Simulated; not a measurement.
# linear Pb chain: how converged is the conductance?, part 2 of 5

How cheap may the settings be?

DFT PBE, plane waves, PAW; relaxation of a chain's period (the session's first sound run).

So far. Step 2 (Relaxing the period): The cell's length comes to 2.919 Å with no moment.

## Step 3: The open system, lattice sites 14, setting base run

This step: DFT PBE, plane waves, PAW; transmission of a junction in a chain.

System of this step: linear Pb chain, one atom replaced by Co. The cell holds 14 atoms: 13 Pb and 1 Co. Cell: a = 7.500 Å, b = 7.500 Å, c = 40.507 Å, α = 90.0°, β = 90.0°, γ = 90.0°. Vacuum lies along a and b. The structure's axis is c.

The base run has 14 atoms, a box of 7.5 Å, 420 eV and a smearing of 0.05 eV. The cell is read as a scatterer between two semi-infinite leads, named by two sites one period apart, and the states in its potential are matched to the leads' at each energy.

Input file input.yaml:

```yaml
crystal:
  lattice:
    - [7.5, 0.0, 0.0]
    - [0.0, 7.5, 0.0]
    - [0.0, 0.0, 40.5069254357]
  atoms:
    - { symbol: Pb, position: [0.5, 0.5, 0.0] }
    - { symbol: Pb, position: [0.5, 0.5, 0.072063384] }
    - { symbol: Pb, position: [0.5, 0.5, 0.144126767] }
    - { symbol: Pb, position: [0.5, 0.5, 0.216190151] }
    - { symbol: Pb, position: [0.5, 0.5, 0.288253534] }
    - { symbol: Pb, position: [0.5, 0.5, 0.360316918] }
    - { symbol: Pb, position: [0.5, 0.5, 0.432380301] }
    - { symbol: Co, position: [0.5, 0.5, 0.5], spin: 2.0 }
    - { symbol: Pb, position: [0.5, 0.5, 0.567619699] }
    - { symbol: Pb, position: [0.5, 0.5, 0.639683082] }
    - { symbol: Pb, position: [0.5, 0.5, 0.711746466] }
    - { symbol: Pb, position: [0.5, 0.5, 0.783809849] }
    - { symbol: Pb, position: [0.5, 0.5, 0.855873233] }
    - { symbol: Pb, position: [0.5, 0.5, 0.927936616] }
magnetization:
  spin_polarized: true
kpoints:
  mp_grid: { grid: [1, 1, 3] }
scf:
  occupations: { method: fermi_dirac, width: 0.05 }
hamiltonian:
  xc: pbe
output:
  transmission:
    e_range: [-2, 2]
    de: 0.035
    kmesh: [1, 1]
    reduced_basis: true
    leads: [[13, 0]]
  write_potential: true
  write_density: true
  volumetric_format: npy
```

The run is started by

```
$ dft run input.yaml --threads 4 --pin off --max-ram 8192MiB --backend cpu --events-out ev --progress --plain --runs-dir out
```

Numbers of over 12 decimals in the logs are rounded to 6 here.

Output:

```text
[...]
Crystal: 14 atoms, lattice volume = 2278.515 Å³
Basis set: ecut = 420 eV, 44535 PW (Γ)
Bands: 121, of which v1, the nominal top of the filled ones, is band 100 counted from 1 (99 counted from 0)
Symmetry: 16 space group operations
[...]
k-points: 2 of 3
[...]
Starting moments: Σ|m| = 2 μB on 1 of 14 sites
[...]
SCF iter   1: F=—  HF=-159887.764893 eV  |F-HF|=—  |Δ(HF+E_count)|=         —  Δρ=1.08e-2 (↑7.47e-3 ↓1.08e-2)  dr2=1.02e1  dr2_m=1.09e-1  M=1.503 μB ∫|m|=2.170 μB  β_m=0.30  ethr=3.10e-3  ⟨swp⟩=7.2  Hψ=1997  notcnv=0  defer=2
[...]
SCF iter  22: F=-159888.885217 eV  HF=-159888.885217 eV  |F-HF|=2.66e-8  |Δ(HF+E_count)|=   3.97e-7  Δρ=8.03e-7 (↑6.66e-7 ↓8.03e-7)  dr2=5.12e-8  dr2_m=5.35e-9  M=1.089 μB ∫|m|=4.656 μB  ethr=2.84e-11  ⟨swp⟩=12.5  Hψ=2405  notcnv=0
SCF 1 converged in 22 iterations: F = -159888.885217 eV  dr2 = 5.12e-8
[...]
transmission: 102 of 612 steps passed
transmission: 153 of 612 steps passed
[...]
transmission: 612 of 612 steps passed
Symmetry: 8 space group operations
[...]
Starting moments: Σ|m| = 2 μB on 1 of 14 sites; this step starts from the density that it was given
[...]
SCF iter   4: F=—  HF=-159888.886321 eV  |F-HF|=—  |Δ(HF+E_count)|=   1.51e-3  Δρ=3.43e-5 (↑1.10e-5 ↓3.43e-5)  dr2=2.68e-4  dr2_m=5.68e-6  M=1.055 μB ∫|m|=4.706 μB  ethr=5.03e-7  ⟨swp⟩=1.0  Hψ=1096  notcnv=0
this SCF's setup event announced max_iter 4: a cap that the engine derives, which gives way to 178 iterations because this look along open shells stands lower than the state that it set out from. From here on the SCF can send more iterations than it announced.
SCF iter   5: F=—  HF=-159888.886318 eV  |F-HF|=—  |Δ(HF+E_count)|=   3.31e-6  Δρ=4.31e-6 (↑4.31e-6 ↓3.77e-6)  dr2=5.37e-6  dr2_m=2.14e-8  M=1.052 μB ∫|m|=4.716 μB  ethr=1.42e-7  ⟨swp⟩=1.0  Hψ=984  notcnv=0
[...]
SCF iter  10: F=-159888.886317 eV  HF=-159888.886317 eV  |F-HF|=1.57e-9  |Δ(HF+E_count)|=  5.82e-11  Δρ=2.02e-7 (↑3.86e-8 ↓2.02e-7)  dr2=1.82e-9  dr2_m=2.28e-10  M=1.049 μB ∫|m|=4.722 μB  ethr=1.00e-12  ⟨swp⟩=1.2  Hψ=1420  notcnv=0
SCF 2 converged in 10 iterations: F = -159888.886317 eV  dr2 = 1.82e-9
[...]
SCF iter   2: F=-159888.886317 eV  HF=-159888.886317 eV  |F-HF|=1.16e-9  |Δ(HF+E_count)|=  1.16e-10  Δρ=1.52e-7 (↑2.97e-8 ↓1.52e-7)  dr2=1.39e-9  dr2_m=1.09e-10  M=1.049 μB ∫|m|=4.722 μB  ethr=1.00e-12  ⟨swp⟩=8.2  Hψ=1264  notcnv=0
SCF 3 converged in 2 iterations: F = -159888.886317 eV  dr2 = 1.39e-9
transmission: 102 of 612 steps passed
transmission: 153 of 612 steps passed
[...]
transmission: 612 of 612 steps passed
Symmetry: 4 space group operations
[...]
SCF iter   4: F=—  HF=-159888.886244 eV  |F-HF|=—  |Δ(HF+E_count)|=   2.40e-5  Δρ=1.90e-5 (↑5.51e-6 ↓1.90e-5)  dr2=2.02e-5  dr2_m=1.13e-6  M=1.051 μB ∫|m|=4.724 μB  ethr=5.03e-7  ⟨swp⟩=1.0  Hψ=984  notcnv=0
an SCF along what the orbitals of the run's state read of its open shells (or to have them read: on a GPU, or by another smearing), with 12 of the crystal's symmetry operations given up, reached no lower state that the run goes on to. This is no proof of a minimum
[...]
SCF iter   3: F=—  HF=-159888.883384 eV  |F-HF|=—  |Δ(HF+E_count)|=   5.27e-3  Δρ=2.58e-4 (↑1.43e-4 ↓2.58e-4)  dr2=4.97e-3  dr2_m=1.12e-4  M=1.067 μB ∫|m|=4.742 μB  ethr=5.03e-7  ⟨swp⟩=1.0  Hψ=1443  notcnv=0
[...]
WARN: The output density's exchange-correlation potential varies sharply where the density is thin. Do not read a vacuum level from v_tot or v_xc, or from such a field of the output density. On a cell that repeats whose density bears no net charge and no dipole along the vacuum's axis use v_es (v_loc + v_h of the components); under efield.dipole_correction with no amplitude use v_es + v_field, which holds any externa [...]
SCF converged after 2 iterations
Stability not told: the lowest value that the SCF's own minimisation read on its close, 8.4e-2 (residual 6.5e-3), is positive but too near zero to vouch for directions that it does not look along: no lower mode is shown, and none is ruled out
Magnetization: 1.0492 μB (100.0246 up, 98.9754 down)
Absolute magnetization: 4.7596 μB (∫|ρ↑−ρ↓|, with the PAW one-centre terms)
[...]
Per-site moments (μB) at R_I (Å): [(-0.032259, 1.204115), (0.013120, 1.204115), (0.036053, 1.204115), (-0.060614, 1.204115), (0.020898, 1.204115), (0.052477, 1.204115), (-0.133856, 1.129865), (1.936017, 1.129865), (-0.133856, 1.129865), (0.052477, 1.204115), (0.020898, 1.204115), (-0.060614, 1.204115), (0.036053, 1.204115), (0.013120, 1.204115)]
Free energy (F): -159888.886317 eV
[...]
Internal energy: -159888.712517 eV  (E = F + TS)
E sigma→0 (E₀):  -159888.799417 eV
Entropy (-TS):   -0.173801 eV (-12.414 meV/atom)
Fermi energy:    -1.324475 eV
[...]
--- Band table (eV) ---
  k-point 0 ↑: bands = [... 96 lower, -1.7948, -1.5835, -1.5766, -1.3476, -1.3316, -0.9941, -0.9866, -0.8058, ... 17 higher]
  k-point 1 ↑: bands = [... 96 lower, -1.7757, -1.6070, -1.6055, -1.3016, -1.2919, -1.2650, -1.0718, -1.0585, ... 17 higher]
  k-point 0 ↓: bands = [... 96 lower, -1.5046, -1.4915, -1.4252, -1.3461, -0.9718, -0.8804, -0.8730, -0.8721, ... 17 higher]
  k-point 1 ↓: bands = [... 96 lower, -1.6037, -1.5848, -1.2937, -1.2556, -1.2522, -1.1197, -1.0593, -0.7640, ... 17 higher]
--- Transmission ---
  basis      : 497 plane waves across, 51 finite elements along
  points     : 1, standing for a mesh of 1 x 1
  filling    : by the input's occupations and mesh, since the crystals that have channels conduct as metals do. If one of these is a semiconductor, that mesh has misplaced its level
  energies   : 115 from -2.000000 to 1.990000 eV about the Fermi level, 0.035000 eV apart; the leads are filled to 0.000000 eV, and channels, transmission and decay are at -0.005000 eV
  crystal 0  : Pb1, at the sites [13, 0], period 2.9191 Å, over 37.95 Å; its Hamiltonian steps by up to 42.3 meV: too much for a lead, lay more layers or, if its atoms are ordered, name the step of that order
    offset         : up to 0.0000 Å between an atom of the period and one for which it stands
    filled         : 32.6 meV over the level at which it is neutral
    channels       : 3.000000e0 up, 3.000000e0 down
    conductance    : 4.1323e14 S/m² at 300 K; may be off by some 0.0 % by where its bands' edges are placed, 0.0 % from the distance to neutral
  junction   : crystal 0 to crystal 0, 1.46 to 39.05 Å
    transmission   : 1.117116e0 up, 2.076559e0 down
    error estimate : 4.839611e-4 up, 5.171204e-4 down from the reduction of the transverse basis, at the most 3.928212e-3 at -0.740000 eV
    conductance    : 2.2219e14 S/m² at 300 K (2.2240e14 on every other energy)
    error estimate : 0.1 % from the energy spacing and 0.0 % from band edges of the leads and from resonances (wavevectors taken as independent; lower de), 0.0 % from the reduction of the transverse basis, 8.1 % from the steps of its leads' Hamiltonians or their offsets (lay more layers), 2.9 % from the distance to neutral
    resistance     : 1.6531e-3 Ω µm² beyond half of each lead's own
```

Wall time 15 min (4 threads of Arm Neoverse V1, shared host); peak memory 5.4 GiB; 59 min of CPU time.

The column dr2 measures how far the density is from self-consistency, as an energy; F and HF (Harris–Foulkes) agree once it is small.

This step gave:

```yaml
energy_at_zero_smearing: -159888.7994 eV
total_moment: 1.049 μB
absolute_moment: 4.760 μB
transmission_at_the_energy_nearest_the_fermi_level_spin_up: 1.117
transmission_at_the_energy_nearest_the_fermi_level_spin_down: 2.077
channels_at_the_energy_nearest_the_fermi_level_spin_up: 3
channels_at_the_energy_nearest_the_fermi_level_spin_down: 3
step_of_the_lead_s_hamiltonian: 42.3 meV
conductance_of_the_lead_as_this_run_defines_it: 3.000 G₀
conductance_of_the_junction: 1.613 G₀
```

The transmission by energy, zero at the Fermi level:

```
energy (eV)  spin up  spin down
     -2.000    0.973      0.989
     -1.895    0.985      0.963
     -1.790    0.990      0.933
     -1.685    0.992      0.904
     -1.615    0.990      0.889
     -1.510    0.979      0.870
     -1.405    0.918      0.856
     -1.300    0.433      0.848
     -1.195    0.287      0.842
     -1.090    0.694      0.839
     -0.985    0.803      0.836
     -0.915    0.835      0.835
     -0.810    0.861      0.832
     -0.705    0.876       1.06
     -0.600    0.913       2.39
     -0.495     1.02       2.39
     -0.390     1.04       2.64
     -0.285     1.00       2.75
     -0.215     1.00       2.16
     -0.110     1.04       1.94
     -0.005     1.12       2.08
      0.100     1.26       2.32
      0.205     1.41       2.49
      0.310     1.51       2.53
      0.415     1.55       2.50
      0.485     1.55       2.46
      0.590     1.56       2.38
      0.695     1.56       2.31
      0.800     1.56       2.22
      0.905     1.56       2.10
      1.010     1.58       1.97
      1.115     1.63       1.81
      1.185     1.68       1.71
      1.290     1.78       1.59
      1.395     1.89       1.50
      1.500     1.98       1.45
      1.605     2.01       1.45
      1.710     1.96       1.49
      1.815     1.84       1.56
      1.885     1.76       1.61
```

The open channels of the lead by energy, zero at the Fermi level:

```
energy (eV)  spin up  spin down
      -2.00        1          1
      -1.90        1          1
      -1.79        1          1
      -1.69        1          1
      -1.58        1          1
      -1.48        1          1
      -1.37        1          1
      -1.23        1          1
      -1.12        1          1
      -1.02        1          1
      -0.92        1          1
      -0.81        1          1
      -0.70        1          3
      -0.60        3          3
      -0.49        3          3
      -0.39        3          3
      -0.28        3          3
      -0.18        3          3
      -0.07        3          3
      -0.01        3          3
       0.07        3          3
       0.17        3          3
       0.28        3          3
       0.38        3          3
       0.48        3          3
       0.59        3          3
       0.69        3          3
       0.80        3          3
       0.91        3          3
       1.01        3          3
       1.11        3          3
       1.22        3          3
       1.36        3          3
       1.47        3          3
       1.57        3          3
       1.68        3          3
       1.78        3          3
       1.89        3          3
       1.99        3          3
```

Site moment by atom:

```
atom  site moment (μB)
 Pb1             -0.03
 Pb2              0.01
 Pb3              0.04
 Pb4             -0.06
 Pb5              0.02
 Pb6              0.05
 Pb7             -0.13
 Co8              1.94
 Pb9             -0.13
Pb10              0.05
Pb11              0.02
Pb12             -0.06
Pb13              0.04
Pb14              0.01
```

By hand: the program gives 2.2219 × 10^14 S/m² over the cell's cross-section of 56.25 Å² = 5.625 × 10^-19 m², so one cell conducts 1.250 × 10^-4 S. Divided by G0 = 2e²/h = 7.748 × 10^-5 S this is 1.61 G0, a resistance of 8.00 kΩ.

The conductance is 1.61 G₀, with 3 spin-up and 3 spin-down channels open in the lead. The lead's Hamiltonian steps by 42.3 meV, which the program calls too much for a lead. The largest term of the program's error estimate is 8 %.

## Step 4: Transmission, lattice sites 8, k-mesh 1×1×6

System of this step: linear Pb chain, one atom replaced by Co. The cell holds 8 atoms: 7 Pb and 1 Co. Cell: a = 7.500 Å, b = 7.500 Å, c = 22.993 Å, α = 90.0°, β = 90.0°, γ = 90.0°. Vacuum lies along a and b. The structure's axis is c.

From the base run, the number of lead atoms is changed: the potential has to level off between the scatterer and its image for the ends to act as leads. Against the base run, the mesh along the wire has 6 points against 3.

Input file input.yaml:

```yaml
crystal:
  lattice:
    - [7.5, 0.0, 0.0]
    - [0.0, 7.5, 0.0]
    - [0.0, 0.0, 22.9925288204]
  atoms:
    - { symbol: Pb, position: [0.5, 0.5, 0.0] }
    - { symbol: Pb, position: [0.5, 0.5, 0.126957157] }
    - { symbol: Pb, position: [0.5, 0.5, 0.253914315] }
    - { symbol: Pb, position: [0.5, 0.5, 0.380871472] }
    - { symbol: Co, position: [0.5, 0.5, 0.5], spin: 2.0 }
    - { symbol: Pb, position: [0.5, 0.5, 0.619128528] }
    - { symbol: Pb, position: [0.5, 0.5, 0.746085685] }
    - { symbol: Pb, position: [0.5, 0.5, 0.873042843] }
magnetization:
  spin_polarized: true
kpoints:
  mp_grid: { grid: [1, 1, 6] }
scf:
  occupations: { method: fermi_dirac, width: 0.05 }
hamiltonian:
  xc: pbe
output:
  transmission:
    e_range: [-2, 2]
    de: 0.035
    kmesh: [1, 1]
    reduced_basis: true
    leads: [[7, 0]]
  write_potential: true
  write_density: true
  volumetric_format: npy
```

Output:

```text
[...]
Crystal: 8 atoms, lattice volume = 1293.330 Å³
Basis set: ecut = 420 eV, 25349 PW (Γ)
Bands: 71, of which v1, the nominal top of the filled ones, is band 58 counted from 1 (57 counted from 0)
Symmetry: 16 space group operations
[...]
k-points: 4 of 6
[...]
Starting moments: Σ|m| = 2 μB on 1 of 8 sites
[...]
SCF iter   1: F=—  HF=-88456.907100 eV  |F-HF|=—  |Δ(HF+E_count)|=         —  Δρ=1.47e-2 (↑9.13e-3 ↓1.47e-2)  dr2=9.04e0  dr2_m=1.55e-1  M=1.310 μB ∫|m|=2.123 μB  β_m=0.30  ethr=3.10e-3  ⟨swp⟩=7.6  Hψ=2366  notcnv=0
[...]
SCF iter  16: F=-88458.347335 eV  HF=-88458.347335 eV  |F-HF|=2.33e-10  |Δ(HF+E_count)|=   1.66e-8  Δρ=3.25e-7 (↑2.21e-7 ↓3.25e-7)  dr2=2.95e-9  dr2_m=5.94e-10  M=0.512 μB ∫|m|=4.584 μB  ethr=8.96e-12  ⟨swp⟩=10.1  Hψ=2340  notcnv=0
SCF 1 converged in 16 iterations: F = -88458.347335 eV  dr2 = 2.95e-9
[...]
transmission: 58 of 348 steps passed
transmission: 87 of 348 steps passed
[...]
transmission: 348 of 348 steps passed
Symmetry: 8 space group operations
[...]
SCF iter   7: F=-88458.353731 eV  HF=-88458.353731 eV  |F-HF|=7.20e-9  |Δ(HF+E_count)|=  1.16e-10  Δρ=5.19e-7 (↑4.47e-7 ↓5.19e-7)  dr2=7.68e-9  dr2_m=1.91e-10  M=0.488 μB ∫|m|=4.679 μB  ethr=6.84e-12  ⟨swp⟩=1.1  Hψ=1800  notcnv=0
SCF 2 converged in 7 iterations: F = -88458.353731 eV  dr2 = 7.68e-9
[...]
SCF iter   2: F=-88458.353731 eV  HF=-88458.353731 eV  |F-HF|=8.29e-10  |Δ(HF+E_count)|=  5.82e-10  Δρ=1.82e-7 (↑1.82e-7 ↓1.51e-7)  dr2=8.22e-10  dr2_m=2.43e-10  M=0.488 μB ∫|m|=4.679 μB  ethr=6.49e-12  ⟨swp⟩=6.4  Hψ=1388  notcnv=0
SCF 3 converged in 2 iterations: F = -88458.353731 eV  dr2 = 8.22e-10
transmission: 58 of 348 steps passed
transmission: 87 of 348 steps passed
[...]
transmission: 348 of 348 steps passed
Symmetry: 4 space group operations
[...]
SCF iter   3: F=—  HF=-88458.352470 eV  |F-HF|=—  |Δ(HF+E_count)|=   2.97e-4  Δρ=1.27e-4 (↑1.27e-4 ↓1.02e-4)  dr2=6.25e-3  dr2_m=8.87e-5  M=0.486 μB ∫|m|=4.681 μB  ethr=8.70e-7  ⟨swp⟩=1.0  Hψ=1676  notcnv=0
[...]
SCF converged after 2 iterations
Magnetization: 0.4877 μB (57.7439 up, 57.2561 down)
Absolute magnetization: 4.7160 μB (∫|ρ↑−ρ↓|, with the PAW one-centre terms)
[...]
Per-site moments (μB) at R_I (Å): [(-0.138050, 1.204115), (0.044840, 1.204115), (0.023241, 1.204115), (-0.164486, 1.129865), (1.946222, 1.129865), (-0.164486, 1.129865), (0.023241, 1.204115), (0.044840, 1.204115)]
Free energy (F): -88458.353731 eV
[...]
Internal energy: -88458.271294 eV  (E = F + TS)
E sigma→0 (E₀):  -88458.312512 eV
Entropy (-TS):   -0.082438 eV (-10.305 meV/atom)
Fermi energy:    -1.324545 eV
[...]
--- Band table (eV; the first three rows and the last of 8) ---
  k-point 0 ↑: bands = [... 54 lower, -1.9554, -1.6964, -1.6663, -1.2689, -1.2476, -0.8361, -0.6139, -0.6113, ... 9 higher]
  k-point 1 ↑: bands = [... 54 lower, -1.9515, -1.7077, -1.6812, -1.2391, -1.2388, -1.2221, -0.6725, -0.6700, ... 9 higher]
  k-point 2 ↑: bands = [... 54 lower, -1.9429, -1.7292, -1.7141, -1.7090, -1.1719, -1.1639, -0.7806, -0.7699, ... 9 higher]
  k-point 3 ↓: bands = [... 54 lower, -1.8401, -1.7545, -1.6549, -1.1749, -0.9985, -0.9943, -0.9424, -0.7538, ... 9 higher]
--- Transmission ---
  basis      : 497 plane waves across, 29 finite elements along
  points     : 1, standing for a mesh of 1 x 1
[...]
filled         : 59.9 meV over the level at which it is neutral
    channels       : 3.000000e0 up, 3.000000e0 down
[...]
junction   : crystal 0 to crystal 0, 1.46 to 21.53 Å
    transmission   : 1.150398e0 up, 2.045043e0 down
[...]
conductance    : 2.2069e14 S/m² at 300 K (2.2076e14 on every other energy)
[...]
resistance     : 1.7478e-3 Ω µm² beyond half of each lead's own
```

The job ended after 6.7 min (4 threads; peak memory 2.9 GiB).

The run finished; it serves as a test, and its numbers are not taken as the result.

(Continued in part 3 of 5.)

[Logs are printed without paths, hosts, clocks, repeated set-up lines and the standing remarks that a program may print on its own settings, such as how far it seeks lower states.]

[Hosts, paths, dates, database ids (printed as entryN), source tags and the programs' standing remarks are cut or masked in the printed files.]
